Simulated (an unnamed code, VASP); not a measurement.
## Fe in VASP and in the unnamed code

The input INCAR:

```
  PREC = Accurate
  ENCUT = 520
  EDIFF = 1E-6
  ISMEAR = -1
  SIGMA = 0.1
  LREAL = F
  LASPH = T
  NELM = 80
  ALGO = Normal
  ISIF = 2
  LWAVE = F
  LCHARG = F
  GGA = B5
  ALDAX = 1.0
  AGGAX = 1.0
  AGGAC = 1.0
  ALDAC = 0.0
  NBANDS = 10
```

The input KPOINTS:

```
Automatic mesh
0
Gamma
  15 15 15
```

POSCAR

```
Fe
1.0
    2.3321448080      0.0000000000      0.0000000000
    0.0000000000      2.3321448080      0.0000000000
    0.0000000000      0.0000000000      2.3321448080
Fe
1
Direct
    0.0000000000      0.0000000000      0.0000000000
```

Input for the unnamed code:

```yaml
crystal:
  lattice:
    - [2.332144808, 0.0, 0.0]
    - [0.0, 2.332144808, 0.0]
    - [0.0, 0.0, 2.332144808]
  atoms:
    - { symbol: Fe, position: [0.0, 0.0, 0.0] }
hamiltonian:
  xc: blyp
  pseudopotentials:
    kind: paw
    paw:
      Fe: "pseudopotentials/Fe.paw"
basis:
  ecutwfc: 420
  fft_grid_basis: typed
kpoints:
  mp_grid: { grid: [15, 15, 15], shift: [0, 0, 0] }
magnetization:
  spin_polarized: false
scf:
  occupations: { method: fermi_dirac, width: 0.1 }
  lower_state_search: "off"
output:
  stress: true
```

Alike in both runs: task single point; functional BLYP; k mesh 15 × 15 × 15; occupations fermi-dirac, width 0.1 eV; no spin polarisation.

|  | VASP | unnamed code |
| --- | --- | --- |
| version | VASP 6.6.1 | unnamed code |
| potentials or method | VASP PAW PBE potentials, release 64 (Fe) | plane waves (420 eV) with PAW, scalar-relativistic |
| plane-wave cutoff (eV) | 520 | 420 |
| valence electrons in the cell | 8 | 16 |

|  | VASP | unnamed code | unnamed code less VASP |
| --- | --- | --- | --- |
| pressure (GPa) | -6.8 | -6.6 | +0.19 |

With one functional, cell and mesh, what is left measures potentials, basis and numerics. The two sets of potentials don't hold the same shells in valence.

Caveats: the PAW data sets were made with another functional, which shifts forces and pressure a little (VASP); the run has no spin polarisation. Spin polarisation is off, so any magnetic state and its effect on volume and gap are missing.

Run times:

- unnamed code: 0.58 s of wall time on 2 threads of an AMD EPYC 9R14 (Zen 4), started by `dft run input.yaml --threads 2 --pin off --max-ram 5120MiB --backend cpu --events-out ev --progress --plain --runs-dir out`.

Each time is that of a single run on a shared host, so it is rough. A run may also have computed things that aren't shown. The unnamed code was a development build. These times show the scale of the cost.
